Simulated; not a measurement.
Level of theory: DFT PBE, scalar-relativistic, plane waves, PAW. All cells share a 420 eV cutoff and Γ-centred k meshes spaced at most about 0.3 Å⁻¹ (about 0.25 or finer for metals, 2π included). No spin polarisation.

All energies are static (0 K, no zero-point motion).

Compare these two cells of Be2Br3, each relaxed at this level.

A. Space group P4/mbm (No. 127), tetragonal, a = 7.647 Å, c = 3.914 Å. Be is surrounded by 2 Br at 2.19 Å and 2 Br at 2.70 Å; Br on a site of symmetry 4/m has 4 Be at 2.70 Å; around Br on a site of symmetry m2m lie 2 Be at 2.19 Å.

B. Space group R-3m (No. 166), trigonal, a = 3.584 Å, c = 30.194 Å. Around Be lie 3 Br at 2.40 Å and 3 Br at 2.64 Å; Br on a site of symmetry -3m is surrounded by 6 Be at 2.64 Å; Br on a site of symmetry 3m has 3 Be at 2.40 Å.

Question: Which would you expect to be lower, and how large is the difference?

Answer: B is lower, by 188 meV/atom. A has space group P4/mbm (No. 127), 22.9 Å³/atom and no gap on its mesh; B has space group R-3m (No. 166), 22.4 Å³/atom and no gap. Counting Br atoms around Be (those within 1.25 times the shortest such distance or 1.15 times the sum of covalent radii; a plus sign parts nearer from farther groups), A has Be 2+2 and B has Be 3+3. Both come from invented guesses. The lowest form computed isn't among them: it has space group R-3c (No. 167), 29.5 Å³/atom and lies 73 meV/atom below the best shown.

No dispersion correction is applied, so the spacing and binding between layers, chains or molecules are poorly described (R-3m), and this can change margins and order among such cells. In R-3m an odd number of electrons in the primitive cell allows no gap without spin; a larger cell or a magnetic state could open one. Cells relaxed within their symmetry can be saddle points. Some structure types and database cells were kept out of the candidates from the start, so a known form may be missing.
